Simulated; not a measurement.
A relaxed cell of PdPtSe4 is given with its symmetry left out. The cell was found from a structure generator's guess, not taken from experiment.

Computed with DFT PBE, scalar-relativistic, plane waves, PAW. Cutoff 420 eV, Γ-centred mesh, Gaussian smearing, no spin polarisation.

```
Pd Pt Se
1.0
     2.82183   -3.67471    0.00000
     2.82183    3.67471    0.00000
    -0.17977    0.00000   11.64029
Pd Pt Se
1 1 4
Direct
  0.00000 0.00000 0.00000
  0.50000 0.50000 0.00000
  0.24687 0.74431 0.85677
  0.74431 0.24687 0.85677
  0.75313 0.25569 0.14323
  0.25569 0.75313 0.14323
```

Energies over the elements count from the elements' standard structures at the same level, with no fitted energy shifts.

(1) Find its symmetry and describe it.

(2) How far does it lie from the elements in energy?

(3) Is it a metal?

Results:

(1) C2/m (No. 12). Conventional cell: a = 5.644 Å, b = 7.349 Å, c = 11.642 Å, β = 90.9°. Around Pd lie 4 Se at 2.49 Å and 2 Pt at 2.82 Å; around Pt lie 4 Se at 2.47 Å and 2 Pd at 2.82 Å; Se has 1 Pt at 2.47 Å, 1 Pd at 2.49 Å and 2 Se at 2.82 Å.

(2) −0.23 eV/atom. It lies below the elements, which doesn't yet make it stable against other compounds or structures.

(3) Yes, bands cross the Fermi level on the 8×8×4 mesh.

The last run used an 8×8×4 mesh (in the run's order of axes) for its 6-atom cell and Gaussian smearing of 0.10 eV. No dispersion correction is applied, so the spacing and binding between layers, chains or molecules are poorly described. Spin–orbit coupling, which can matter for Pt, is left out. The reference form of Se is held partly by dispersion forces, which this level lacks. A structure relaxed within its symmetry needn't be a true minimum.

Wall-clock times with 6 atoms in the input, where recorded: PBE single point (3 runs), 25 to 70 s each; PBE cell relaxation (2 runs), 2.2 to 8.8 min each. They ran on one thread of Intel Xeon 6975P-C (Granite Rapids). Launch command: `dft run input.yaml --threads 1 --pin off --max-ram 2560MiB --backend cpu --events-out ev --progress --plain --runs-dir out`. Each time covers all that its run computed. The hosts were shared, so the times are rough. The program was a development build.
